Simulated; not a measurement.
Theory: DFT PBE, scalar-relativistic, plane waves, PAW. Settings: cutoff 420 eV, Γ-centred meshes spaced at most about 0.3 Å⁻¹, and about 0.25 Å⁻¹ or finer for metals (2π included), Gaussian smearing. No spin polarisation in the final relaxations.

Temperature and zero-point effects are left out.

Two forms of AlGa2 were relaxed alike.

A.

```
Al Ga
1.0
     0.00000    3.11855    3.11855
     3.11855    0.00000    3.11855
     3.11855    3.11855    0.00000
Al Ga
1 2
Direct
  0.00000 0.00000 0.00000
  0.25000 0.25000 0.25000
  0.75000 0.75000 0.75000
```

B.

```
Al Ga
1.0
     2.98298    0.00000    0.00000
    -1.49149    2.58334    0.00000
     0.00000    0.00000   14.09335
Al Ga
2 4
Direct
  0.66667 0.33333 0.33579
  0.66667 0.33333 0.66421
  0.00000 0.00000 0.82785
  0.66667 0.33333 0.00000
  0.00000 0.00000 0.17215
  0.00000 0.00000 0.50000
```

Question: Which form is favoured at zero pressure, and by what margin per atom?

Answer: They are level within the accuracy (4 meV/atom apart, with B the lower in these runs). A has the fluorite type, space group Fm-3m (No. 225), 20.2 Å³/atom and no gap on its mesh; B has Al and Ga ordered on hcp sites, space group P-6m2 (No. 187), 18.1 Å³/atom and no gap. Counting all near atoms (those within 1.25 times the shortest distance at each site; a plus sign parts nearer from farther groups), A has Al 8, Ga 4+6 and B has Al 12, Ga 12. Even the lower one lies +0.05 eV/atom against the reference forms of the elements (uncorrected), so neither is stable at this level. Both come from invented guesses. A third cell relaxed alike, in P6_3/mmc, lies 36 meV/atom below the lower of the two.

For metals, differences of a few meV/atom aren't resolved. Cells relaxed within their symmetry can be saddle points.

Time and hardware: 3 of the runs behind this (PBE cell relaxation; inputs of 3 to 6 atoms) took 19 s to 3.7 min of wall time each, on one thread of AMD EPYC 7R43 (Zen 3). Launch command: `dft run input.yaml --threads 1 --pin off --max-ram 2560MiB --backend cpu --events-out ev --progress --plain --runs-dir out`. The hosts were shared, and the program was a development build.
